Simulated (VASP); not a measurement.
# BN: band structure

BN, F-43m (no. 216), 2 atoms in the cell. B3LYP; PAW potentials N, B (PBE set).

What the run is for: bands; k points a path segment: 4; Route: KPOINTS_OPT.

## Input

INCAR.step1:
```
SYSTEM = BN
ISMEAR = 0 ; SIGMA = 0.03
LWAVE = .True. ; LCHARG = .False.
NBANDS = 8 ; PREC = SingleN
LASPH = .True. ; LREAL = .False.
ALGO = Normal ; EDIFF = 1E-4
NELM = 120 ; GGA_COMPAT = .False.
ENCUT = 460 ; EFERMI = MIDGAP
GGA = PE ; KPAR = 2
```

INCAR.step2, as INCAR.step1 but for:
```
- LWAVE = .True.
- GGA = PE
+ GGA = B3
+ LHFCALC = .True.
+ AEXX = 0.2
+ AGGAX = 0.72
+ AGGAC = 0.81
+ ALDAC = 0.19
+ LWAVE = .False.
+ PRECFOCK = Fast
+ HFRCUT = -1
+ ISTART = 1
```

KPOINTS:
```
Automatic mesh
0
Gamma
  8 8 8
  0 0 0
```

KPOINTS_OPT:
```
path GXWKGLUWLK,UX
4
line-mode
reciprocal
 0.0000000000  0.0000000000  0.0000000000  G
 0.5000000000  0.0000000000  0.5000000000  X

 0.5000000000  0.0000000000  0.5000000000  X
 0.5000000000  0.2500000000  0.7500000000  W

 0.5000000000  0.2500000000  0.7500000000  W
 0.3750000000  0.3750000000  0.7500000000  K

 0.3750000000  0.3750000000  0.7500000000  K
 0.0000000000  0.0000000000  0.0000000000  G

 0.0000000000  0.0000000000  0.0000000000  G
 0.5000000000  0.5000000000  0.5000000000  L

 0.5000000000  0.5000000000  0.5000000000  L
 0.6250000000  0.2500000000  0.6250000000  U

 0.6250000000  0.2500000000  0.6250000000  U
 0.5000000000  0.2500000000  0.7500000000  W

 0.5000000000  0.2500000000  0.7500000000  W
 0.5000000000  0.5000000000  0.5000000000  L

 0.5000000000  0.5000000000  0.5000000000  L
 0.3750000000  0.3750000000  0.7500000000  K

 0.6250000000  0.2500000000  0.6250000000  U
 0.5000000000  0.0000000000  0.5000000000  X
```

POSCAR:
```
BN
1.0
    0.0000000000      1.8130010000      1.8130010000
    1.8130010000      0.0000000000      1.8130010000
    1.8130010000      1.8130010000      0.0000000000
N B
1 1
Direct
    0.2500000000      0.2500000000      0.2500000000
    0.0000000000      0.0000000000      0.0000000000
```

Commands (each step's output is kept before the next begins):
```
cat potpaw_PBE.64/N/POTCAR potpaw_PBE.64/B/POTCAR > POTCAR
cp INCAR.step1 INCAR
mpirun -np 2 vasp_std > vasp.out
cp INCAR.step2 INCAR
mpirun -np 2 vasp_std > vasp.out
```

## Result

- Smallest gap over path and mesh (eV): 6.534
- Fermi level (eV): 9.673

Limits: 4 points a segment give these numbers, but are too few to draw the bands.

VASP 6.6.1 took 164 s on 2 cores (AMD EPYC 9R45 (Zen 5)), a shared host.
